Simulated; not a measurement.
The cell is LaYN2 as one 8-atom ordering (Pmn2_1) on the wurtzite lattice; cell and atoms were relaxed with r2SCAN. It is orthorhombic, Pmn2_1 (No. 31); conventional cell a = 4.044 Å, b = 7.135 Å, c = 5.399 Å, 19.47 Å³ an atom. Y is surrounded by 4 N at 2.31–2.32 Å; La is surrounded by 5 N at 2.44–2.89 Å; N is surrounded by 3 Y at 2.31–2.32 Å and 1 La at 2.45 Å; N is surrounded by 1 Y at 2.31 Å and 4 La at 2.44–2.89 Å.

3 runs of the program on this cell differ in the functional (and in the settings that go with it). Levels are in eV from each run's valence top; v1 is the last filled band, c1 the first empty one.

Run A, mean stress -1.0 GPa (compression positive):
```tsv
point	v5	v3	v1	c1	c2	c3
Γ	-0.76	-0.38	0.00	3.50	4.17	4.48
X	-0.66	-0.53	-0.26	3.52	3.52	4.45
S	-0.77	-0.42	0.00	3.83	3.83	4.78
Y	-1.21	-0.62	-0.04	4.20	4.34	4.56
```

Run B, mean stress -1.0 GPa (compression positive):
```tsv
point	v5	v3	v1	c1	c2	c3
Γ	-0.77	-0.40	0.00	2.81	3.45	3.75
X	-0.67	-0.53	-0.26	2.80	2.80	3.72
S	-0.77	-0.44	-0.01	3.10	3.10	4.04
Y	-1.20	-0.64	-0.04	3.47	3.61	3.82
```

Run C, mean stress 0.0 GPa (compression positive):
```tsv
point	v5	v3	v1	c1	c2	c3
Γ	-0.83	-0.50	0.00	2.11	2.60	2.88
X	-0.73	-0.55	-0.27	2.08	2.08	2.93
S	-0.80	-0.49	-0.06	2.35	2.35	3.20
Y	-1.21	-0.73	-0.05	2.71	2.72	3.05
```

Problem. Match the runs to r2SCAN, HSE06, PBE0.

Solution. A is PBE0, B is HSE06, C is r2SCAN. In order of the gap: r2SCAN 2.00, HSE06 2.71, PBE0 3.43 eV. The stress vanishes for r2SCAN, which relaxed the cell.

(Calculated; spin-unpolarised; the phase may be known or hypothetical.)

Spin-orbit coupling is left out.

The stress of a hybrid is loosely converged in these runs.

The meshes of the hybrids are coarse, so their gaps aren't converged to the digits shown.

Wall time of the runs with 8 atoms in the input: PBE band structure, 22 s; r2SCAN single point, 27 s; r2SCAN relaxation, 1.7 min; PBE relaxation, 1.7 min; PBE0 single point, 2.6 min; HSE06 single point, 2.7 min. They ran on 4 threads of Arm Neoverse V1 or Arm Neoverse V2. Launch command: `dft run input.yaml --threads 4 --pin off --max-ram 6451MiB --backend cpu --events-out ev --progress --plain --runs-dir out`. Each time covers all that its run computed. The hosts were shared, and the program was a development build.
